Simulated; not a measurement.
Re, simple cubic: geometry optimisation

Computed with an electronic-structure code, DFT, PBEsol, plane waves (420 eV) with PAW, scalar-relativistic. The PAW files were generated under PBE, with cores re-solved for the functional.

k-point mesh 12×12×12, Fermi-Dirac smearing 0.1 eV, no spin polarisation. Cell and atoms relax.

Starting structure:

```cif
data_structure
_symmetry_space_group_name_H-M 'P 1'
_symmetry_Int_Tables_number 1
_cell_length_a 2.5141
_cell_length_b 2.5141
_cell_length_c 2.5141
_cell_angle_alpha 90.000
_cell_angle_beta 90.000
_cell_angle_gamma 90.000
_cell_volume 15.89
loop_
_atom_site_label
_atom_site_type_symbol
_atom_site_fract_x
_atom_site_fract_y
_atom_site_fract_z
_atom_site_occupancy
Re1 Re 0.00000 0.00000 0.00000 1
```

What cell does the relaxation end in?

Pm-3m with a = 2.554 Å; 16.66 Å³ per atom against 15.89 at the start (4.8 %).

How much energy does the relaxation gain?

33.8 meV per atom.

Time and hardware: the PBEsol relaxation behind this took 1.7 s on 2 threads of AMD EPYC 9R45 (Zen 5). Command: `dft run input.yaml --threads 2 --pin off --max-ram 5120MiB --backend cpu --events-out ev --progress --plain --runs-dir out`. The host was shared, and the program was a development build.
